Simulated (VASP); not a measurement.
Input of a VASP 6.6.1 run:

The input INCAR:

```
SYSTEM = Si8H
ALGO = Normal
DIPOL = 0.5 0.5 0.500
EDIFF = 1E-6
EDIFFG = -0.02
ENCUT = 520
GGA = PE
IBRION = 2
IDIPOL = 3
ISIF = 2
ISMEAR = 0
KPAR = 2
LASPH = .TRUE.
LCHARG = .FALSE.
LDIPOL = .TRUE.
LREAL = .FALSE.
LWAVE = .FALSE.
NELM = 120
NSW = 90
PREC = Accurate
SIGMA = 0.05
```

File KPOINTS:

```
k-points
0
G
  10 10 1
  0 0 0
```

The input POSCAR:

```
Si8H
1.0
    3.8668983000      0.0000000000      0.0000000000
   -1.9334491000      3.3488322000      0.0000000000
    0.0000000000      0.0000000000     30.4797357100
Si H
8 1
Direct
    0.0000000000      0.0000000000      0.3562782500
    0.6666670000      0.3333330000      0.3821751600
    0.6666670000      0.3333330000      0.4598658900
    0.3333330000      0.6666670000      0.4857628000
    0.3333330000      0.6666670000      0.5634535300
    0.0000000000      0.0000000000      0.5893504400
    0.0000000000      0.0000000000      0.6670378700
    0.6666670000      0.3333330000      0.6929347800
    0.0000000000      0.0000000000      0.3070652200
```

Potentials or basis: VASP PAW PBE potentials, release 64 (Si, H).

Run with:

```sh
$ cat potpaw_PBE.64/Si/POTCAR potpaw_PBE.64/H/POTCAR > POTCAR
$ mpirun -np 2 vasp_std > vasp.out
```

Task: Estimate the band gap on the k mesh.

Result: None (metal or under the smearing width).

Task: What does it give for the energy gained by relaxing?

Result: 7.0 meV/atom.

Forces on the atoms (eV/Å):
```
Si   0.000  0.000  0.000
Si   0.000  0.000  0.003
Si   0.000  0.000  0.003
Si   0.000  0.000 -0.005
Si   0.000  0.000  0.003
Si   0.000  0.000 -0.001
Si   0.000  0.000 -0.002
Si   0.000  0.000  0.001
H    0.000  0.000 -0.002
```

Run time: the PBE relaxation behind this (9 atoms in its input) took 11 min of wall time on 2 MPI ranks of Intel Xeon Platinum 8488C (Sapphire Rapids). The host was shared with other jobs.
